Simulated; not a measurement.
An input (plane waves, PAW) for LaSi2 in the ThSi2-type structure that has something wrong with it:

```yaml
crystal:
  lattice:
    - [-2.1658560299, 2.1658560299, 6.9578198592]
    - [2.1658560299, -2.1658560299, 6.9578198592]
    - [2.1658560299, 2.1658560299, -6.9578198592]
  atoms:
    - { symbol: La, position: [0.0, 0.0, 0.0] }
    - { symbol: La, position: [0.75, 0.25, 0.5] }
    - { symbol: Si, position: [0.4151487874, 0.4151487874, 0.0] }
    - { symbol: Si, position: [0.1651487874, 0.6651487874, 0.5] }
    - { symbol: Si, position: [0.3348512126, 0.8348512126, 0.5] }
    - { symbol: Si, position: [0.5848512126, 0.5848512126, 0.0] }
basis:
  ecutwfc: 420
  ecutrho_ratio: 4
kpoints:
  mp_grid: { grid: [10, 10, 10] }
hamiltonian:
  xc: pbe
scf:
  occupations: { method: gaussian, width: 0.05 }
  max_iter: 80
output:
  forces: true
  stress: true
magnetization:
  noncollinear: true
  spin_orbit: true
total_charge: 10
```

Launched as:
```sh
dft run input.yaml --threads 4 --pin off --max-ram 8192MiB --backend cpu --events-out ev --progress --plain --runs-dir out
```

What the program printed:

```
SCF iter   1: F=—  HF=-15231.842541 eV  |F-HF|=—  |Δ(HF+E_count)|=         —  Δρ=6.46e-1  dr2=9.03e2  dr2_m=0.00e0 (ungated)  |M|=0.00e0 ∫|m|=0.00e0 μB
SCF iter   2: F=—  HF=-15163.324796 eV  |F-HF|=—  |Δ(HF+E_count)|=    6.85e1  Δρ=1.35e-1  dr2=1.55e1  dr2_m=0.00e0 (ungated)  |M|=0.00e0 ∫|m|=0.00e0 μB
SCF iter   3: F=—  HF=-15159.697580 eV  |F-HF|=—  |Δ(HF+E_count)|=    3.63e0  Δρ=1.02e-1  dr2=8.85e0  dr2_m=0.00e0 (ungated)  |M|=0.00e0 ∫|m|=0.00e0 μB
SCF iter   4: F=—  HF=-15155.215594 eV  |F-HF|=—  |Δ(HF+E_count)|=    4.48e0  Δρ=1.31e-2  dr2=3.60e-1  dr2_m=0.00e0 (ungated)  |M|=0.00e0 ∫|m|=0.00e0 μB
SCF iter   5: F=—  HF=-15155.200676 eV  |F-HF|=—  |Δ(HF+E_count)|=   1.49e-2  Δρ=1.01e-2  dr2=1.93e-1  dr2_m=0.00e0 (ungated)  |M|=0.00e0 ∫|m|=0.00e0 μB
SCF iter   6: F=—  HF=-15155.158877 eV  |F-HF|=—  |Δ(HF+E_count)|=   4.18e-2  Δρ=6.05e-3  dr2=6.69e-2  dr2_m=0.00e0 (ungated)  |M|=0.00e0 ∫|m|=0.00e0 μB
SCF iter   7: F=—  HF=-15155.134803 eV  |F-HF|=—  |Δ(HF+E_count)|=   2.41e-2  Δρ=3.43e-3  dr2=2.20e-2  dr2_m=0.00e0 (ungated)  |M|=0.00e0 ∫|m|=0.00e0 μB
SCF iter   8: F=—  HF=-15155.127605 eV  |F-HF|=—  |Δ(HF+E_count)|=   7.20e-3  Δρ=2.22e-3  dr2=9.51e-3  dr2_m=0.00e0 (ungated)  |M|=0.00e0 ∫|m|=0.00e0 μB
SCF iter   9: F=—  HF=-15155.123078 eV  |F-HF|=—  |Δ(HF+E_count)|=   4.53e-3  Δρ=8.39e-4  dr2=1.26e-3  dr2_m=0.00e0 (ungated)  |M|=0.00e0 ∫|m|=0.00e0 μB
SCF iter  10: F=—  HF=-15155.122348 eV  |F-HF|=—  |Δ(HF+E_count)|=   7.30e-4  Δρ=1.88e-5  dr2=4.61e-7  dr2_m=0.00e0 (ungated)  |M|=0.00e0 ∫|m|=0.00e0 μB
SCF iter  11: F=—  HF=-15155.122357 eV  |F-HF|=—  |Δ(HF+E_count)|=   9.24e-6  Δρ=4.95e-6  dr2=4.25e-8  dr2_m=0.00e0 (ungated)  |M|=0.00e0 ∫|m|=0.00e0 μB
SCF iter  12: F=-15155.122357 eV  HF=-15155.122357 eV  |F-HF|=3.75e-9  |Δ(HF+E_count)|=   3.67e-8  Δρ=1.22e-6  dr2=3.14e-9  dr2_m=0.00e0 (ungated)  |M|=0.00e0 ∫|m|=0.00e0 μB
```

```
SCF 1 converged in 12 iterations: F = -15155.122357 eV  dr2 = 3.14e-9
SCF converged after 12 iterations
Magnetization: |M| = 0.0000 μB,  M = (+0.0000, +0.0000, +0.0000) μB
Absolute magnetization: 0.0000 μB (∫|m|)
  site 0: m = (+0.0000, +0.0000, +0.0000) μB, |m| = 0.0000 μB  (R = 1.30 Å)
  site 1: m = (+0.0000, +0.0000, +0.0000) μB, |m| = 0.0000 μB  (R = 1.30 Å)
  site 2: m = (+0.0000, +0.0000, +0.0000) μB, |m| = 0.0000 μB  (R = 0.97 Å)
  site 3: m = (+0.0000, +0.0000, +0.0000) μB, |m| = 0.0000 μB  (R = 0.97 Å)
  site 4: m = (+0.0000, +0.0000, +0.0000) μB, |m| = 0.0000 μB  (R = 0.97 Å)
  site 5: m = (+0.0000, +0.0000, +0.0000) μB, |m| = 0.0000 μB  (R = 0.97 Å)
Free energy (F): -15155.122357 eV
E sigma→0 (E₀):  -15155.121286 eV
Entropy (-TS):   -0.002143 eV (-0.357 meV/atom)
Fermi energy:    8.894407 eV
--- Forces (eV/Å), atoms counted from 1 ---
  atom   1  La     0.00000000     0.00000000     0.00000000
  atom   2  La     0.00000000     0.00000000     0.00000000
  atom   3  Si     0.00000000     0.00000000     0.44423636
  atom   4  Si     0.00000000     0.00000000     0.44423636
  atom   5  Si     0.00000000     0.00000000    -0.44423636
  atom   6  Si     0.00000000     0.00000000    -0.44423636
--- Stress (GPa, compression-positive) ---
       77.066246       0.000000       0.000000
        0.000000      77.066246       0.000000
        0.000000       0.000000      81.700862
  P = ⅓ Tr σ = 78.6111 GPa (786.111 kbar)
```

Problem. What is wrong with it?

Solution. A charge that the system can't hold. Against the sound input: total_charge: 10 (the cap on iterations is only a precaution).

The run converged all the same; its pressure of 79 GPa shows the fault against the sound run's. The net charge is balanced by a uniform background. It ran for 29 s on 4 threads of Intel(R) Xeon(R) 6975P-C (Granite Rapids), with other jobs on the host, peak memory 1.5 GiB. The run before the change (PBE with spin–orbit coupling, 420 eV, 10×10×10 mesh) gave:

| run | P (GPa) | gap on the mesh (eV) | cell moment (μB) | largest force component (eV/Å) |
| --- | --- | --- | --- | --- |
| sound | 0.0 | metal | 0.00 (no moment typed) | 0.000 |
| spoiled | 78.6 | metal | 0.00 (no moment typed) | 0.444 |

The compound is reported in the structure type of the start.
